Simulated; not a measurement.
Level of theory: DFT PBE, scalar-relativistic, plane waves, PAW. Each cell gets a short relaxation within its symmetry: 420 eV, a coarse mesh through Γ, smearing of 0.2 eV, at most 16 steps to 0.08 eV/Å and 0.8 GPa. No spin polarisation. Energies are free energies per atom, good to about 0.1 eV/atom between metallic cells, end volumes are rough, and groups of ends are read at 0.1 Å.

Two unrelaxed guesses for SiP5:

A.

```cif
data_structure
_symmetry_space_group_name_H-M 'P6/mmm'
_symmetry_Int_Tables_number 191
_cell_length_a 4.2628
_cell_length_b 4.2628
_cell_length_c 8.0718
_cell_angle_alpha 90.000
_cell_angle_beta 90.000
_cell_angle_gamma 120.000
_cell_volume 127.03
loop_
_atom_site_label
_atom_site_type_symbol
_atom_site_symmetry_multiplicity
_atom_site_Wyckoff_symbol
_atom_site_fract_x
_atom_site_fract_y
_atom_site_fract_z
_atom_site_occupancy
Si1 Si 1 b 0.00000 0.00000 0.50000 1
P1 P 2 d 0.33333 0.66667 0.50000 1
P2 P 2 c 0.33333 0.66667 0.00000 1
P3 P 1 a 0.00000 0.00000 0.00000 1
```

B.

```cif
data_structure
_symmetry_space_group_name_H-M 'P2/m'
_symmetry_Int_Tables_number 10
_cell_length_a 4.3118
_cell_length_b 4.1385
_cell_length_c 7.2695
_cell_angle_alpha 90.000
_cell_angle_beta 101.503
_cell_angle_gamma 90.000
_cell_volume 127.11
loop_
_atom_site_label
_atom_site_type_symbol
_atom_site_symmetry_multiplicity
_atom_site_Wyckoff_symbol
_atom_site_fract_x
_atom_site_fract_y
_atom_site_fract_z
_atom_site_occupancy
Si1 Si 1 a 0.00000 0.00000 0.00000 1
P1 P 2 n 0.03784 0.50000 0.32692 1
P2 P 2 m 0.60256 0.00000 0.32162 1
P3 P 1 e 0.50000 0.50000 0.00000 1
```

Problem. Compare their energies before and after the relaxation.

Solution. As given, A is lower by 0.22 eV/atom. Relaxed, B is lower by 0.38 eV/atom, so the order turns round. A goes from P6/mmm at 21.2 Å³/atom to P6/mmm at 14.6 Å³/atom and gains 0.36 eV/atom. B goes from P2/m at 21.2 Å³/atom to P2/m at 14.8 Å³/atom and gains 0.95 eV/atom. The closest pair in A goes from Si–P and P–P at 2.46 Å to Si–P and P–P at 2.55 Å. The closest pair in B goes from P–P at 2.60 Å to P–P at 2.39 Å. At the end: counting P atoms around Si (those within 1.25 times the shortest such distance or 1.15 times the sum of covalent radii), A has Si 8 and B has Si 6. B holds P–P bonds in all directions (shortest 2.39 Å); in A the shortest P–P distance is 2.55 Å, near bonding range too.

Of two of the runs behind this (PBE cell relaxation; inputs of 6 atoms), the shorter took 40 s of wall time and the longer 2 min, on one thread of Intel Xeon at 2.5 GHz (Skylake/Cascade Lake). Launch command: `dft run input.yaml --threads 1 --pin off --max-ram 2560MiB --backend cpu --events-out ev --progress --plain --runs-dir out`. The hosts were shared, so the times are rough. The program was a development build.
